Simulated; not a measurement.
**CuS₂I: input and output**

The input, for the program (plane waves, PAW):

```yaml
crystal:
  lattice:
    - [0.0, 5.81305838, 0.0]
    - [5.81305838, 0.0, 0.0]
    - [2.90652968, 2.90652968, -5.81877749]
  atoms:
    - { symbol: I, position: [0.5, 0.5, 0.0] }
    - { symbol: I, position: [0.25, 0.75, 0.5] }
    - { symbol: S, position: [0.375, 0.315, 0.75] }
    - { symbol: S, position: [0.685, 0.125, 0.25] }
    - { symbol: S, position: [0.875, 0.935, 0.75] }
    - { symbol: S, position: [0.065, 0.625, 0.25] }
    - { symbol: Cu, position: [0.0, 0.0, 0.0] }
    - { symbol: Cu, position: [0.75, 0.25, 0.5] }
kpoints:
  mp_grid: { grid: [5, 5, 5], shift: [0, 0, 0] }
  band_path:
    path:
      - [0.0, 0.0, 0.0]
      - [0.5, 0.5, 0.5]
      - [0.5, 0.5, 0.25]
      - [0.0, 0.5, 0.0]
      - [0.0, 0.0, 0.0]
      - [0.0, 0.0, -0.5]
      - [0.0, 0.3752456, -0.3123772]
      - [0.0, 0.6247544, 0.3123772]
      - [0.0, 0.0, 0.0]
      - [0.5, 0.5, 0.5]
      - [0.3752456, 0.6247544, 0.5]
    npoints: 6
magnetization:
  spin_polarized: true
scf:
  occupations: { method: gaussian, width: 0.1006 }
  lower_state_search: "off"
  max_iter: 200
hamiltonian:
  pseudopotentials: { kind: paw }
  xc: r2scan
basis:
  ecutwfc: 500
  fft_grid_basis: typed
output:
  forces: true
  stress: true
  eigenvalues: true
  bader: true
  populations: true
  elf: true
  write_potential: true
  volumetric_format: npy
  dos:
    e_range: [-12, 8]
    de: 0.05
    projected: { site_lists: { Cu: [Cu], I: [I], S: [S] } }
checkpoint:
  read: saved_state
```

The saved state is an earlier solution for the same cell, perhaps on another mesh. The state carries no moments; the state need not be the lowest.

Output (shortened):

```
Magnetization: 0.0000 μB (48.0000 up, 48.0000 down)
Absolute magnetization: 0.0000 μB (∫|ρ↑−ρ↓|)
Spin contamination: 0.0000 ħ² per cell (⟨S²⟩ above its minimum at these occupations)
Per-site moments (μB) at R_I (Å): [(0.0, 1.1278), (0.0, 1.1278), (0.0, 0.9628), (0.0, 0.9628), (0.0, 0.9628), (0.0, 0.9628), (0.0, 0.9628), (0.0, 0.9628)]
Free energy (F): -31937.6186 eV
Harris-Foulkes:  -31937.6186 eV  (|F-HF|=1.95e-8)
Internal energy: -31937.5847 eV  (E = F + TS)
E sigma→0 (E₀):  -31937.6017 eV
Entropy (-TS):   -0.0340 eV (-4.249 meV/atom)
Fermi energy:    6.8254 eV
--- Per-component energies (eV) ---
  E_band       = -1936.6847
  E_kinetic    = 1393.3175
  E_local      = -16336.8847  (includes V_loc(G=0)·N_el)
  E_nonlocal   = 725.8332
  E_hartree    = 7489.3052
  E_xc         = -769.0738
  E_vxc        = -897.8369  (∫ρ·V_xc dr)
  E_paw        = -15468.1429  (= ΣΔE_a)
  E_vpaw       = -1851.9615  (= ΣTr[D̂ρ^β])
  E_aug_tail   = 0.0002  (compensation charges beyond the density's cutoff)
  E_vtau       = 52.2643  (kinetic-family band-sum trace: ∫τ·v_τ [+ j·A + Jᵃ·Aᵃ] dr)
  E_ewald      = -8971.0442
  E_core_change = -0.8952  (= ΣΔE_core)
  E_smearing   = -0.0340  (= −TS)
--- Forces (eV/Å), atoms counted from 1 ---
  atom   1  I      0.0000     0.0000     0.0000
  atom   2  I      0.0000     0.0000     0.0000
  atom   3  S     -1.2915     0.0000     0.0000
  atom   4  S      0.0000     1.2915     0.0000
  atom   5  S      1.2915     0.0000     0.0000
  atom   6  S      0.0000    -1.2915     0.0000
  atom   7  Cu     0.0000     0.0000     0.0000
  atom   8  Cu     0.0000     0.0000     0.0000
--- Stress (GPa, compression-positive) ---
        1.4949       0.0000       0.0000
        0.0000       1.4949       0.0000
        0.0000       0.0000      -1.1781
  P = ⅓ Tr σ = 0.6039 GPa (6.039 kbar)
--- Löwdin populations: 8 sites ---
  site symbol       q [e]    m [muB]
     0      I     16.4663     0.0000
     1      I     16.4663     0.0000
     2      S      6.4759     0.0000
     3      S      6.4759     0.0000
     4      S      6.4759     0.0000
     5      S      6.4759     0.0000
     6     Cu     18.2689     0.0000
     7     Cu     18.2689     0.0000
  spilling = 0.0065 (of n_electrons = 96.0000)
--- Bader charges: 8 sites ---
  site symbol  charge [e]  shift [e]    m [muB]
     0      I      0.4404     0.0000     0.0000
     1      I      0.4404     0.0000     0.0000
     2      S     -0.5297     0.0000     0.0000
     3      S     -0.5297     0.0000     0.0000
     4      S     -0.5297     0.0000     0.0000
     5      S     -0.5297     0.0000     0.0000
     6     Cu      0.6190     0.0000     0.0000
     7     Cu      0.6190     0.0000     0.0000
```

Origin: a known structure type with other elements, at an estimated volume, so it need not be a known compound. Caveats: the input typed no starting moments.

Time and hardware: the run behind this (8 atoms in its input) needed 2.6 min on one thread (processor not recorded). The program was a development build.
